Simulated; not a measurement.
**AlBO3: the band gap up the ladder of functionals**

The task here is to estimate one member of a computed series from the others.

Code: an electronic-structure code. PAW datasets, plane waves. No spin polarisation. The prototype was imposed, so other structures may be more stable.

**The cell**

The cell was relaxed beforehand with r2SCAN.

Space group C2/m (No. 12), monoclinic; a = 11.392 Å, b = 2.658 Å, c = 5.052 Å, β = 101.1° in the conventional setting, 7.51 Å³ an atom. Al has 6 O at 1.80–2.04 Å; B has 4 O at 1.43–1.55 Å; O has 2 B at 1.55 Å and 1 Al at 1.89 Å; O has 1 B at 1.51 Å and 3 Al at 1.90–2.04 Å; O has 1 B at 1.43 Å and 2 Al at 1.80 Å.

The structure in full:

```
CELL_PARAMETERS angstrom
5.69315 -1.32915 0.17491
5.69315 1.32915 0.17491
-1.12289 0.00000 4.92593
ATOMIC_POSITIONS crystal
Al 0.35101 0.35101 0.69170
Al 0.64899 0.64899 0.30830
B 0.90902 0.90902 0.20529
B 0.09098 0.09098 0.79471
O 0.51970 0.51970 0.75036
O 0.48030 0.48030 0.24964
O 0.83123 0.83123 0.41675
O 0.16877 0.16877 0.58325
O 0.15306 0.15306 0.06925
O 0.84694 0.84694 0.93075
```

The first run:

The input, input.yaml:

```yaml
crystal:
  lattice:
    - [5.6931544783, -1.3291521086, 0.1749067434]
    - [5.6931544783, 1.3291521086, 0.1749067434]
    - [-1.1228924194, 0.0, 4.9259301196]
  atoms:
    - { symbol: Al, position: [0.3510068915, 0.3510068915, 0.6916972262] }
    - { symbol: Al, position: [0.6489931085, 0.6489931085, 0.3083027738] }
    - { symbol: B, position: [0.9090248064, 0.9090248064, 0.2052915739] }
    - { symbol: B, position: [0.0909751936, 0.0909751936, 0.7947084261] }
    - { symbol: O, position: [0.5197017148, 0.5197017148, 0.7503552697] }
    - { symbol: O, position: [0.4802982852, 0.4802982852, 0.2496447303] }
    - { symbol: O, position: [0.8312272198, 0.8312272198, 0.4167464085] }
    - { symbol: O, position: [0.1687727802, 0.1687727802, 0.5832535915] }
    - { symbol: O, position: [0.1530588177, 0.1530588177, 0.0692487943] }
    - { symbol: O, position: [0.8469411823, 0.8469411823, 0.9307512057] }
kpoints:
  mp_grid: { grid: [10, 10, 6] }
  band_path:
    path:
      - [[0.0, 0.0, 0.0], [-0.2641358648578, 0.2641358648578, 1.486461558767e-18]]
      - [[-0.7358641351422, -0.2641358648578, 6.489606253618e-18], [-0.5, -0.5, 6.489606253618e-18], [0.0, 0.0, 0.0], [-0.5, -0.5, 0.5], [-0.7419904061541, -0.2580095938459, 0.5]]
      - [[-0.2580095938459, 0.2580095938459, 0.5], [-1.716827387004e-18, -1.716827387004e-18, 0.5], [0.0, 0.0, 0.0]]
      - [[-0.5, -5.975834501775e-17, 0.5], [0.0, 0.0, 0.0], [-0.5, -3.332993425794e-17, 3.244803126809e-18]]
    npoints: 10
hamiltonian:
  xc: pbe
scf:
  occupations: { method: fermi_dirac, width: 0.02 }
  n_extra_bands: 6
output:
  forces: true
  stress: true
  eigenvalues: true
```

The run is started by

```sh
$ dft run input.yaml --threads 4 --pin off --max-ram 6451MiB --backend cpu --events-out ev --progress --plain --runs-dir out
```

Steps of the session up to this table: PBE band path; Single point with r2SCAN; HSE06; Single point with PBE0.

One of the session's tables, all rows but one given; the rest of the session is left out.

| level | gap (eV) |
| --- | --- |
| PBE | ? |
| r2SCAN | 7.15 |
| HSE06 | 8.32 |
| PBE0 | 9.10 |

**Question.** Estimate the row for PBE.

The run gave: gap (eV): 6.27. In the column «gap (eV)» it is the lowest.

Meshes: PBE 10×10×6, r2SCAN 10×10×6, HSE06 6×6×4, PBE0 6×6×4

PBE gives the least gap, 6.27 eV, and PBE0 the largest, 9.10 eV. Against HSE06, PBE is short by 2.05 eV, at 75 % of it, and r2SCAN 86 %. PBE0 lies 0.78 eV above HSE06, which differs from it by screening the long-range exchange.

To keep in mind: Warnings in the runs' records: stress scf threshold loose, stress exchange threshold loose.

Wall times with 10 atoms in the input: PBE band structure, 8.7 s; r2SCAN single point, 20 s; PBE0 single point, 2.4 min; HSE06 single point, 2.5 min. They ran on 4 threads of Arm Neoverse V1. The times give a sense of scale, and aren't a controlled comparison. The hosts were shared, so the times are rough. The program was a development build.
